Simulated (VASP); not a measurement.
BeTe, 4 atoms in the cell. It takes space group Imm2 (No. 44, orthorhombic). The conventional cell has a = 3.897 Å, b = 3.954 Å, c = 5.592 Å, α = 90.00°, β = 90.00°, γ = 90.00°. Around Be (site symmetry mm2) lie 4 Te at 2.40 to 2.42 Å. Around Te (site symmetry mm2) lie 4 Be at 2.40 to 2.42 Å. The cell comes from a database or a generator and needn't be the stable form of this composition.

- Program: VASP 6.6.1
- Task: single point
- Functional: LDA
- Potentials or basis: VASP PAW LDA potentials, release 64 (Be, Te)
- Cutoff: 520 eV
- k mesh: 6 × 4 × 6
- Occupations: gaussian, width 0.1 eV
- Spin: no spin polarisation
- Dipole correction: no
- Further INCAR settings: ALGO = Fast; EDIFF = 1e-06; NBANDS = 16

Potentials or basis: VASP PAW LDA potentials, release 64 (Be, Te).

Run with:

```console
$ cat potpaw_LDA.64/Be/POTCAR potpaw_LDA.64/Te/POTCAR > POTCAR
$ mpirun -np 1 vasp_std > vasp.out
```

Hardware: 1 thread of Intel(R) Xeon(R) Platinum 8488C (Sapphire Rapids), on a shared host.

Problem. Estimate the wall time of this run.

Solution. Wall time 42 s on 1 thread of Intel(R) Xeon(R) Platinum 8488C (Sapphire Rapids), on a shared host, peak memory 0.19 GiB. Counts: scf iterations 13, k points 48.
